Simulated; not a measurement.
# YbFe2Si2: the cost of one run

Method: reference: DFT r2SCAN, plane waves, PAW, scalar-relativistic, no spin polarisation.

## 1. The structure to begin with

It takes space group I4/mmm (No. 139, tetragonal). The conventional cell has a = 3.950 Å, b = 3.950 Å, c = 9.517 Å, α = 90.00°, β = 90.00°, γ = 90.00°. Fe (site symmetry -4m2) has 4 Si at 2.31 Å as nearest neighbours. Yb (site symmetry 4/mmm) has 8 Si at 3.04 Å and 8 Fe at 3.09 Å as nearest neighbours. Around Si (site symmetry 4mm) lie 4 Fe at 2.31 Å and 1 Si at 2.38 Å and 4 Yb at 3.04 Å.

Structure file:

```cif
data_structure
_symmetry_space_group_name_H-M 'I4/mmm'
_symmetry_Int_Tables_number 139
_cell_length_a 3.9500
_cell_length_b 3.9500
_cell_length_c 9.5168
_cell_angle_alpha 90.000
_cell_angle_beta 90.000
_cell_angle_gamma 90.000
_cell_volume 148.49
loop_
_atom_site_label
_atom_site_type_symbol
_atom_site_symmetry_multiplicity
_atom_site_Wyckoff_symbol
_atom_site_fract_x
_atom_site_fract_y
_atom_site_fract_z
_atom_site_occupancy
Fe1 Fe 4 d 0.50000 0.00000 0.75000 1
Yb1 Yb 2 a 0.00000 0.00000 0.00000 1
Si1 Si 4 e 0.50000 0.50000 0.87500 1
```

## 2. Reference

Input file input.yaml:

```yaml
crystal:
  lattice:
    - [0.0, 3.95002628, 0.0]
    - [3.95002628, 0.0, 0.0]
    - [1.97501314, 1.97501314, -4.758381]
  atoms:
    - { symbol: Fe, position: [0.75, 0.25, 0.5] }
    - { symbol: Fe, position: [0.25, 0.75, 0.5] }
    - { symbol: Yb, position: [0.0, 0.0, 0.0] }
    - { symbol: Si, position: [0.375, 0.375, 0.25] }
    - { symbol: Si, position: [0.625, 0.625, 0.75] }
  symmetry: { tolerance: 0.0003 }
kpoints:
  mp_grid: { grid: [5, 5, 5], shift: [0, 0, 0] }
magnetization:
  spin_polarized: false
scf:
  occupations: { method: fermi_dirac, width: 0.0467 }
hamiltonian:
  pseudopotentials: { kind: paw }
  xc: r2scan
basis:
  ecutwfc: 500
output:
  forces: true
  stress: true
  eigenvalues: true
  write_density: true
  write_potential: true
  elf: true
  volumetric_format: npy
```

The run is started by

```bash
dft run input.yaml --threads 1 --pin off --max-ram 2560MiB --backend cpu --events-out ev --progress --plain --runs-dir out
```

**Question.** How long does this run take on 1 thread of AMD EPYC 9R45 (Zen 5), shared host, and how much memory does it need?

About 6.4 s, with a peak of 0.7 GiB.
